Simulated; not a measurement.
**Na started in the widest void in bixbyite In2O3, 81 atoms, charge +1 (first site at 0.612, 0.613, 0.620 in fractions of the cell)**

All numbers come from an electronic-structure code (PAW, plane waves, no spin–orbit coupling) at the single k point (¼, ¼, ¼) without its symmetry partners. The atoms were relaxed with PBEsol in a fixed cell; other functionals are single points on those atoms unless said otherwise. The valence top and gap of the host come from its small cell on a dense mesh, with the band extrema sought between the mesh points, lined up by the mean potential, PBEsol gap 1.04 eV, HSE06 gap 2.59 eV, r²SCAN gap 1.65 eV. The charge correction uses an assumed dielectric constant of 9.

Cell: a = 10.161 Å, b = 10.161 Å, c = 10.161 Å, α = 90.00°, β = 90.00°, γ = 90.00°.

Nearest atoms after relaxation, from the placed atom (for vacancies from the middle of the vacant sites): O at 2.27 Å, O at 2.27 Å, O at 2.27 Å, O at 2.31 Å, O at 2.31 Å, O at 2.31 Å, In at 2.58 Å, In at 2.58 Å.

Chemical potentials μ are those of reference phases of the elements at zero temperature by the same functional (the usual solids, diamond for C, grey Sn, and the molecules H2, N2, O2, F2, Cl2, Br2 and S8).

```
functional  E(defect) − E(host) − Σ nμ + q·E_VBM (eV)  monopole (eV)  alignment (eV)  formation energy at E_F = VBM (eV)  moment (μB)              wall time, shared host
    PBEsol                                      -1.57           0.22            0.06                               -1.29  0 (no spin)  5.1 s on NVIDIA GB200 (relaxation)
```

Q: Estimate the formation energy and moment that HSE06 gives on these atoms.

A: -2.07 eV at E_F = VBM (-2.35 eV before the monopole term 0.22 eV and the alignment 0.06 eV), moment 0 (no spin). r²SCAN gives -1.59 eV.

Q: How does the monopole term follow by hand for this cubic cell?

A: q²·α·e²/(4πε₀)/(2εL) with the Madelung constant α = 2.837 and e²/4πε₀ = 14.40 eV·Å: 1 × 2.837 × 14.40 / (2 × 9 × 10.161) = 0.22 eV.

HSE06 one-electron levels near the gap (the ten most localised at most), from the host's valence top, not corrected for the charge's images:

```csv
level (eV),spin,filling,atoms sharing it,element of the atom with most weight
-0.14,both,2.00,41.9,spread
-0.13,both,2.00,46.3,spread
-0.12,both,2.00,45.7,spread
-0.09,both,2.00,46.4,spread
-0.09,both,2.00,46.9,spread
-0.07,both,2.00,39.2,spread
-0.06,both,2.00,40.2,spread
-0.06,both,2.00,44.4,spread
0.01,both,2.00,45.1,spread
0.03,both,2.00,47.2,spread
```

r²SCAN one-electron levels near the gap (the ten most localised at most), from the host's valence top, not corrected for the charge's images:

| level (eV) | spin | filling | atoms sharing it | element of the atom with most weight |
| --- | --- | --- | --- | --- |
| -0.13 | both | 2.00 | 41.0 | spread |
| -0.13 | both | 2.00 | 46.0 | spread |
| -0.12 | both | 2.00 | 46.9 | spread |
| -0.09 | both | 2.00 | 47.6 | spread |
| -0.08 | both | 2.00 | 47.2 | spread |
| -0.06 | both | 2.00 | 37.7 | spread |
| -0.06 | both | 2.00 | 38.9 | spread |
| -0.06 | both | 2.00 | 43.9 | spread |
| 0.02 | both | 2.00 | 45.1 | spread |
| 0.03 | both | 2.00 | 46.8 | spread |

All elements are taken at their own reference at once; growth conditions shift these energies, within the limits that competing phases set.

One k point and a cell of this size can leave errors of several tenths of an eV in such numbers.
